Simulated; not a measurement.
# Ta3Ge: from a guess to a relaxed structure, part 2 of 2

Aim: relax a trial structure of Ta3Ge and see where it ends.

DFT PBE, scalar-relativistic, plane waves, PAW.

### 4 Final relaxation

The end of the coarse run is made exact in the group found at a tolerance of 0.06 Å and reduced to its primitive cell.

Contents of input.yaml:

```yaml
crystal:
  lattice:
    - [4.1167617929, 0.0, 0.0]
    - [0.0, 4.1167617929, 0.0]
    - [0.0, 0.0, 4.1167617929]
  atoms:
    - { symbol: Ta, position: [0.5, 0.0, 0.0] }
    - { symbol: Ta, position: [0.0, 0.5, 0.0] }
    - { symbol: Ta, position: [0.0, 0.0, 0.5] }
    - { symbol: Ge, position: [0.5, 0.5, 0.5] }
basis:
  ecutwfc: 420
kpoints:
  mp_grid: { grid: [12, 12, 12] }
hamiltonian:
  xc: pbe
scf:
  occupations: { method: gaussian, width: 0.1 }
output:
  forces: true
  stress: true
  eigenvalues: true
  write_density: true
  write_potential: true
  elf: true
  volumetric_format: npy
relax:
  adjacent_minimum: "off"
  f_tol: 0.01
  max_steps: 80
  cell: { stress_tol: 0.05 }
```

Run with:

```
$ dft run input.yaml --threads 1 --pin off --max-ram 2560MiB --backend cpu --events-out ev --progress --plain --runs-dir out
```

The program printed:

```text
Warning: RAYON_NUM_THREADS=1 ignored (pool sized by the plan → 1); use --threads N
Engine: dft, aarch64-unknown-linux-gnu
Pseudopotentials: kind: paw
Pseudopotential: Ta, paw, valence charge 13, recommended cutoff 420 eV (normal), Ta.paw
Pseudopotential: Ge, paw, valence charge 14, recommended cutoff 420 eV (normal), Ge.paw
Functional definition: PBE
  parameter kappa = 0.804
  parameter beta = 0.06672455060314922
  exchange = pbe_x(kappa = kappa, mu = beta*pi^2/3)
  correlation = pbe_c(beta = beta)
Crystal: 4 atoms, lattice volume = 69.770 Å³
Basis set: ecut = 420 eV, 1357 PW (Γ), exchange–correlation on 60×60×60 points (8 copies of the dense FFT grid, shifted against one another)
Bands: 32, of which v1, the nominal top of the filled ones, is band 27 counted from 1 (26 counted from 0)
Symmetry: 48 space group operations
Space group: Pm-3m (ITA 221), of the structure as read, at distance tolerance 4.1e-5 Å
k-points: 84 of 1728
Non-local potential: Ta, projectors of the file, l = 0: 3, l = 1: 2, l = 2: 2, l = 3: 1
Non-local potential: Ge, projectors of the file, l = 0: 2, l = 1: 2, l = 2: 3, l = 3: 1
PAW form: soft (Blöchl's): semilocal exchange-correlation on the pseudo side does not see the compensation charge
PAW one-centre angular grid: Ta, 590 points (default); XC on 64 Gauss nodes
PAW one-centre angular grid: Ge, 590 points (default); XC on 64 Gauss nodes
Initial density: superposition of atomic densities (neutral atoms: chi_scale 0, normalization atom), corrected by the library's trained network
Initial wavefunctions: pseudopotential atomic-orbital guess
Functional: x = pbe(κ = 0.804, μ = 0.2195149727645171), c = pbe(β = 0.06672455060314922)
SCF iter   1: F=—  HF=-34092.034124 eV  |F-HF|=—  |Δ(HF+E_count)|=         —  Δρ=3.93e-3  dr2=1.05e-2  ethr=1.77e-3  ⟨swp⟩=4.8  Hψ=10718  notcnv=0
preconditioner: auto → Kerker (q_TF=auto, 2.606 Å⁻¹)  [metal: Δε(μ)=0.015 eV  Ē_g=5.251 eV  σ=0.100 eV  W_gap=0.08  n_scr=18 (ndim 8)  ℏωp=19.4 eV  f_vac=0.000  D(μ)=3.52/eV (n_scr^D=26)]
SCF iter   2: F=—  HF=-34092.032482 eV  |F-HF|=—  |Δ(HF+E_count)|=   1.64e-3  Δρ=2.33e-3  dr2=4.43e-3  ethr=1.98e-5  ⟨swp⟩=1.0  Hψ=3361  notcnv=0
SCF iter   3: F=—  HF=-34092.031490 eV  |F-HF|=—  |Δ(HF+E_count)|=   9.92e-4  Δρ=3.86e-4  dr2=1.09e-4  ethr=8.36e-6  ⟨swp⟩=2.4  Hψ=3714  notcnv=0
SCF iter   4: F=—  HF=-34092.031384 eV  |F-HF|=—  |Δ(HF+E_count)|=   1.06e-4  Δρ=2.36e-4  dr2=3.01e-5  ethr=2.05e-7  ⟨swp⟩=2.0  Hψ=3717  notcnv=0
SCF iter   5: F=—  HF=-34092.031390 eV  |F-HF|=—  |Δ(HF+E_count)|=   5.86e-6  Δρ=4.10e-5  dr2=8.19e-7  ethr=5.68e-8  ⟨swp⟩=2.0  Hψ=3310  notcnv=0
SCF iter   6: F=-34092.031390 eV  HF=-34092.031390 eV  |F-HF|=6.74e-9  |Δ(HF+E_count)|=   5.54e-8  Δρ=8.79e-6  dr2=2.55e-8  ethr=1.89e-10  ⟨swp⟩=11.6  Hψ=17921  notcnv=0
SCF 1 converged in 6 iterations: F = -34092.031390 eV  dr2 = 2.55e-8
relax step   1: F+E_penalty+E_count = -34092.03139001 eV  Δ(F+E_penalty+E_count) = +0.000e0 eV  max|allowed force component| = 1.683e-29 eV/Å  Δτ_max = 0.0000 Å  P = -0.839 GPa  Ω = 69.770 Å³  (6 SCF iters, dr2 threshold 1.00e-7 eV, accepted)
Crystal: 4 atoms, lattice volume = 68.546 Å³
Initial density: handed on by an earlier stage of this run
Initial wavefunctions: those handed on with the density
iter 1 solved again at ethr=3.22e-6 eV; its pass at ethr=3.10e-3 eV (dr2=1.71e-3 eV) is discarded
SCF iter   1: F=—  HF=-34092.025954 eV  |F-HF|=—  |Δ(HF+E_count)|=         —  Δρ=1.01e-3  dr2=1.68e-3  ethr=3.22e-6  ⟨swp⟩=1.9  Hψ=13303  notcnv=0
preconditioner: auto → Kerker (q_TF=auto, 2.614 Å⁻¹)  [metal: Δε(μ)=0.015 eV  Ē_g=5.330 eV  σ=0.100 eV  W_gap=0.09  n_scr=18 (ndim 8)  ℏωp=19.5 eV  f_vac=0.000  D(μ)=3.50/eV (n_scr^D=26)]
SCF iter   2: F=—  HF=-34092.025692 eV  |F-HF|=—  |Δ(HF+E_count)|=   2.62e-4  Δρ=5.70e-4  dr2=5.55e-4  ethr=3.17e-6  ⟨swp⟩=2.0  Hψ=3063  notcnv=0
SCF iter   3: F=—  HF=-34092.025554 eV  |F-HF|=—  |Δ(HF+E_count)|=   1.38e-4  Δρ=1.69e-4  dr2=3.01e-5  ethr=1.05e-6  ⟨swp⟩=2.0  Hψ=3891  notcnv=0
SCF iter   4: F=—  HF=-34092.025539 eV  |F-HF|=—  |Δ(HF+E_count)|=   1.53e-5  Δρ=4.92e-5  dr2=2.19e-6  ethr=5.68e-8  ⟨swp⟩=2.0  Hψ=3855  notcnv=0
SCF iter   5: F=-34092.025538 eV  HF=-34092.025538 eV  |F-HF|=5.11e-8  |Δ(HF+E_count)|=   1.18e-7  Δρ=9.90e-6  dr2=8.61e-8  ethr=7.55e-10  ⟨swp⟩=10.3  Hψ=18622  notcnv=0
SCF 2 converged in 5 iterations: F = -34092.025538 eV  dr2 = 8.61e-8
relax step   2: F+E_penalty+E_count = -34092.02553844 eV  Δ(F+E_penalty+E_count) = +5.852e-3 eV  max|allowed force component| = 1.532e-29 eV/Å  Δτ_max = 0.0000 Å  P = +2.537 GPa  Ω = 68.546 Å³  energy of the carried Pulay correction = +4.394e-4 eV  (5 SCF iters, dr2 threshold 4.00e-7 eV, rejected (line search))
Crystal: 4 atoms, lattice volume = 69.462 Å³
iter 1 solved again at ethr=1.81e-6 eV; its pass at ethr=3.10e-3 eV (dr2=9.57e-4 eV) is discarded
SCF iter   1: F=—  HF=-34092.032561 eV  |F-HF|=—  |Δ(HF+E_count)|=         —  Δρ=7.64e-4  dr2=9.83e-4  ethr=1.81e-6  ⟨swp⟩=2.0  Hψ=13152  notcnv=0
preconditioner: auto → Kerker (q_TF=auto, 2.608 Å⁻¹)  [metal: Δε(μ)=0.015 eV  Ē_g=5.280 eV  σ=0.100 eV  W_gap=0.09  n_scr=18 (ndim 8)  ℏωp=19.4 eV  f_vac=0.000  D(μ)=3.58/eV (n_scr^D=26)]
SCF iter   2: F=—  HF=-34092.032407 eV  |F-HF|=—  |Δ(HF+E_count)|=   1.55e-4  Δρ=4.30e-4  dr2=3.22e-4  ethr=1.81e-6  ⟨swp⟩=2.0  Hψ=3074  notcnv=0
SCF iter   3: F=—  HF=-34092.032325 eV  |F-HF|=—  |Δ(HF+E_count)|=   8.17e-5  Δρ=1.33e-4  dr2=1.85e-5  ethr=6.08e-7  ⟨swp⟩=2.0  Hψ=3886  notcnv=0
SCF iter   4: F=—  HF=-34092.032329 eV  |F-HF|=—  |Δ(HF+E_count)|=   3.80e-6  Δρ=3.81e-5  dr2=1.32e-6  ethr=3.49e-8  ⟨swp⟩=2.0  Hψ=3849  notcnv=0
SCF iter   5: F=—  HF=-34092.032326 eV  |F-HF|=—  |Δ(HF+E_count)|=   2.40e-6  Δρ=7.48e-6  dr2=4.70e-8  ethr=2.49e-9  ⟨swp⟩=2.0  Hψ=3902  notcnv=0
SCF iter   6: F=—  HF=-34092.032326 eV  |F-HF|=—  |Δ(HF+E_count)|=   1.41e-8  Δρ=1.54e-6  dr2=2.29e-9  ethr=8.88e-11  ⟨swp⟩=2.0  Hψ=3454  notcnv=0
SCF iter   7: F=—  HF=-34092.032326 eV  |F-HF|=—  |Δ(HF+E_count)|=  1.75e-10  Δρ=2.91e-7  dr2=4.98e-11  ethr=4.32e-12  ⟨swp⟩=2.0  Hψ=3932  notcnv=0
SCF iter   8: F=-34092.032326 eV  HF=-34092.032326 eV  |F-HF|=7.28e-12  |Δ(HF+E_count)|=  7.28e-12  Δρ=3.72e-8  dr2=6.22e-13  ethr=1.00e-12  ⟨swp⟩=5.5  Hψ=11079  notcnv=0
SCF 3 converged in 8 iterations: F = -34092.032326 eV  dr2 = 6.22e-13
relax step   3: F+E_penalty+E_count = -34092.03232635 eV  Δ(F+E_penalty+E_count) = -9.363e-4 eV  max|allowed force component| = 1.127e-29 eV/Å  Δτ_max = 0.0000 Å  P = -0.018 GPa  Ω = 69.462 Å³  energy of the carried Pulay correction = +1.099e-4 eV  (8 SCF iters, accepted)
Initial wavefunctions: pseudopotential atomic-orbital guess (no wavefunctions were taken with the density)
iter 1 solved again at ethr=5.58e-9 eV; its pass at ethr=3.10e-3 eV (dr2=2.96e-6 eV) is discarded
SCF iter   1: F=—  HF=-34092.032211 eV  |F-HF|=—  |Δ(HF+E_count)|=         —  Δρ=7.28e-6  dr2=4.14e-9  ethr=5.58e-9  ⟨swp⟩=4.0  Hψ=19129  notcnv=0
preconditioner: auto → Kerker (q_TF=auto, 2.608 Å⁻¹)  [metal: Δε(μ)=0.015 eV  Ē_g=5.274 eV  σ=0.100 eV  W_gap=0.09  n_scr=18 (ndim 8)  ℏωp=19.4 eV  f_vac=0.000  D(μ)=3.60/eV (n_scr^D=32)]
SCF iter   2: F=—  HF=-34092.032221 eV  |F-HF|=—  |Δ(HF+E_count)|=   9.07e-6  Δρ=4.07e-6  dr2=1.76e-9  ethr=7.80e-12  ⟨swp⟩=2.3  Hψ=4765  notcnv=0
SCF iter   3: F=—  HF=-34092.032221 eV  |F-HF|=—  |Δ(HF+E_count)|=   1.86e-9  Δρ=1.11e-6  dr2=1.23e-10  ethr=3.33e-12  ⟨swp⟩=2.6  Hψ=4903  notcnv=0
SCF iter   4: F=-34092.032221 eV  HF=-34092.032221 eV  |F-HF|=2.91e-11  |Δ(HF+E_count)|=  8.73e-11  Δρ=1.67e-7  dr2=7.50e-12  ethr=1.00e-12  ⟨swp⟩=6.9  Hψ=12088  notcnv=0
SCF 4 converged in 4 iterations: F = -34092.032221 eV  dr2 = 7.50e-12
relax step   4: F+E_penalty+E_count = -34092.03222056 eV  Δ(F+E_penalty+E_count) = +1.058e-4 eV  max|allowed force component| = 1.512e-29 eV/Å  Δτ_max = 0.0000 Å  P = -0.019 GPa  Ω = 69.462 Å³  stress off target by 1.94e-2 GPa  SCF on the basis re-selected at this cell (its energy is not comparable with the rows above)  (4 SCF iters)
basis re-selected at this cell: Δ(F+E_penalty+E_count) = +1.058e-4 eV, ΔP = -0.002 GPa vs the last step (what re-selecting the basis moved, of the pressure what is left beyond the Pulay correction that the steps carried, after the strain that the cell walked since its last selection, with what the two solves' SCF thresholds leave and, on support functions, any second-order correction that the steps lacked; it is no measure of the basis error at this ecutwfc). This SCF's stress stands 1.94e-2 GPa from its target on what of the cell is left free (relax.cell.stress_tol is 5.00e-2 GPa) and its largest allowed force component is 1.51e-29 eV/Å (relax.f_tol is 1.00e-2 eV/Å): within both
SCF converged after 4 iterations
Free energy (F): -34092.032221 eV
Harris-Foulkes:  -34092.032221 eV  (|F-HF|=2.91e-11)
Internal energy: -34092.014202 eV  (E = F + TS)
E sigma→0 (E₀):  -34092.023211 eV
Entropy (-TS):   -0.018018 eV (-4.505 meV/atom)
Fermi energy:    17.957448 eV
--- Per-component energies (eV) ---
  E_band       = -368.660968
  E_kinetic    = 1212.086697
  E_local      = -3653.652683  (includes V_loc(G=0)·N_el)
  E_nonlocal   = 464.601031
  E_hartree    = 1471.350134
  E_xc         = -731.935247
  E_vxc        = -678.269272  (∫ρ·V_xc dr)
  E_paw        = -27212.207590  (= ΣΔE_a)
  E_vpaw       = -656.127915  (= ΣTr[D̂ρ^β])
  E_aug_tail   = 0.000834  (compensation charges beyond the density's cutoff)
  E_ewald      = -5642.257379
  E_smearing   = -0.018018  (= −TS)
  E_closure    = -0.000000  (closes the sum)
  Σ components = -34092.032221   (vs F -34092.032221, Δ=0.00e0)
--- Forces (eV/Å), atoms counted from 1 ---
  atom   1  Ta    -0.00000000     0.00000000     0.00000000
  atom   2  Ta    -0.00000000    -0.00000000     0.00000000
  atom   3  Ta     0.00000000    -0.00000000     0.00000000
  atom   4  Ge    -0.00000000    -0.00000000     0.00000000
  max |Σ_I F_I| component: 2.37e-29 eV/Å
--- Stress (GPa, compression-positive) ---
       -0.019421       0.000000      -0.000000
        0.000000      -0.019421      -0.000000
        0.000000      -0.000000      -0.019421
  P = ⅓ Tr σ = -0.0194 GPa (-0.194 kbar)
--- Band table (eV; the first three rows and the last of 84) ---
  k-point 0: bands = ["-49.5565", "-49.4324", "-49.4324", "-16.4857", "-16.4857", "-16.4857", "-16.0032", "-16.0032", "-16.0032", "-15.5870", "-15.5870", "-15.5870", "-6.3138", "-6.3138", "-6.3138", "-6.3090", "-6.3090", "6.9384", "12.4617", "14.5926", "14.5926", "15.2447", "15.2447", "15.2447", "17.2354", "17.2354", "17.2354", "20.0224", "20.0224", "20.0224", "20.7321", "22.6012"]
  k-point 1: bands = ["-49.5546", "-49.4343", "-49.4324", "-16.4774", "-16.4774", "-16.4736", "-16.0061", "-16.0061", "-16.0046", "-15.6036", "-15.5934", "-15.5934", "-6.3138", "-6.3133", "-6.3133", "-6.3086", "-6.3085", "7.0112", "12.5219", "14.4385", "14.6861", "15.2303", "15.2303", "15.2789", "17.1704", "17.2071", "17.2071", "19.9285", "20.1948", "20.1948", "20.9890", "22.4368"]
  k-point 2: bands = ["-49.5492", "-49.4397", "-49.4323", "-16.4534", "-16.4534", "-16.4381", "-16.0152", "-16.0152", "-16.0086", "-15.6514", "-15.6110", "-15.6110", "-6.3137", "-6.3121", "-6.3121", "-6.3076", "-6.3074", "7.2238", "12.6552", "14.0368", "14.9608", "15.1771", "15.1771", "15.3779", "17.1485", "17.1943", "17.1943", "19.6728", "20.6044", "20.6044", "21.4111", "21.9440"]
  k-point 83: bands = ["-49.4732", "-49.4732", "-49.4732", "-16.6860", "-16.4786", "-16.4786", "-16.4786", "-15.7093", "-15.7093", "-15.7093", "-15.5482", "-15.5482", "-6.3151", "-6.3151", "-6.3151", "-6.3003", "-6.3003", "8.5850", "13.9755", "13.9755", "13.9755", "15.4294", "15.4294", "15.4294", "18.0654", "18.0654", "18.0654", "19.0999", "19.6961", "19.6961", "19.6961", "20.9823"]
--- Relaxed structure (3 steps of the walk, 2 accepted, 1 SCFs on fresh bases) ---
  F+E_penalty+E_count = -34092.03222056 eV   max|allowed force component| = 1.512e-29 eV/Å   (the final SCF, on the basis selected at the relaxed cell)
  cell:  # Å, volume = 69.4616 Å³
    - [4.11069237388648, -6.419766481290786e-35, -3.209883240645393e-35]
    - [1.2839532962581572e-34, 4.11069237388648, 0.0]
    - [-3.209883240645393e-35, 0.0, 4.11069237388648]
  atoms:
    - { symbol: Ta, position: [0.5, -2.334659974265533e-48, -5.532622949890845e-49] }
    - { symbol: Ta, position: [-6.083212480169837e-48, 0.5, -1.1080355551356903e-49] }
    - { symbol: Ta, position: [-9.791005324245236e-48, 7.652370552655853e-49, 0.5] }
    - { symbol: Ge, position: [0.5, 0.5, 0.5] }
```

It took 43 s on 1 thread of Arm Neoverse V2, shared host; peak memory 0.44 GiB.

The steps of the relaxation:

| step | energy from step 1 (eV/cell) | largest force component (eV/Å) | pressure (GPa) | volume (Å³) |
| --- | --- | --- | --- | --- |
| 1 | 0.0000 | 0.0000 | -0.84 | 69.77 |
| 2 | 0.0059 | 0.0000 | 2.54 | 68.55 |
| 3 | -0.0009 | 0.0000 | -0.02 | 69.46 |
| 4 | -0.0008 | 0.0000 | -0.02 | 69.46 |

Step 1 is the start. Step 4 repeats the geometry before it on a plane-wave basis chosen anew for that cell, so its energy need not be comparable with the rows above. Step 2 was tried and not accepted.

|  | before | after | change |
| --- | --- | --- | --- |
| a (Å) | 4.117 | 4.111 | -0.1 % |
| b (Å) | 4.117 | 4.111 | -0.1 % |
| c (Å) | 4.117 | 4.111 | -0.1 % |
| volume (Å³/atom) | 17.44 | 17.37 | -0.4 % |
| shortest distance (Å) | 2.911 | 2.907 | -0.1 % |
| space group (0.01 Å) | Pm-3m | Pm-3m | same |

The run keeps the 48 symmetry operations of the start, so it could not have lowered the symmetry.

Density in a lattice plane of the grid's cell (edges 4.11 and 4.11 Å, at 0.500 of the third edge), which holds Ta and Ge.

Ten even steps from ' ' (0.13 e/Å³) to '@' (40.69 e/Å³):
```
  ....                                      ....
....                                          ..
                                                
                                                
                                                
                                                
                                                
                      ..::..                    
                    ::++**++::                  
                    --##@@##--                  
                    ::++**++::                  
                      ..::..                    
                                                
                                                
                                                
                                                
                                                
....                                          ..
  ....                                      ....
    ..                                      ..  
```
Columns run along the first of these edges and rows up along the second, over one cell in 24 and 20 even steps from the bottom left corner. Atoms in the plane (fractional): Ta at (1.00, 1.00), Ge at (0.50, 0.50).

ELF in the same plane.

Ten even steps from '0' (0.02) to '9' (0.72):
```
247985212344444321258974
889863112445554421136898
998631123555555532113689
765211235666666653211256
322112356665556665321122
222234566554445566543222
333345665433233456654333
344456654311011345665444
444566554200000245566544
445566543100000134566554
444566554200000245566544
344456654311011345665444
333345665433233456654333
222234566554445566543222
322112356665556665321122
765211235666666653211256
998631123555555532113689
889863112445554421136898
247985212344444321258974
016996312344444321369961
```
Columns run along the first of these edges and rows up along the second, over one cell in 24 and 20 even steps from the bottom left corner. Atoms in the plane (fractional): Ta at (1.00, 1.00), Ge at (0.50, 0.50).

Both are smooth fields of the valence electrons: close to the nuclei they are not physical.

The highest ELF values outside the cores: 0.57 beside Ge, off the lines to its neighbours, 1.3 Å from Ge; 0.52 between the atoms, 2.1 Å from Ta.

### 5 Summary of results

This closing draws on all 2 parts. Changes of volume or cell count from the first structure of part 1.

| quantity | value |
| --- | --- |
| symmetry at the end (tolerance 0.05 Å) | space group Pm-3m (No. 221) |
| conventional cell | a = 4.111 Å, b = 4.111 Å, c = 4.111 Å, α = 90.00°, β = 90.00°, γ = 90.00° |
| volume | 17.37 Å³/atom |
| energy over the elements | -0.07 eV/atom |
| gap on the mesh | none (metal) |

In words: The space group Pm-3m (No. 221) is kept, and the volume per atom shrinks by 10.3 % from the first guess. A negative formation energy is needed for stability but isn't enough; other structures and compounds were not set against it here. No finished test with a distortion of lower symmetry is shown, so the end may be a saddle point. The runs treat Ta without spin-orbit coupling.
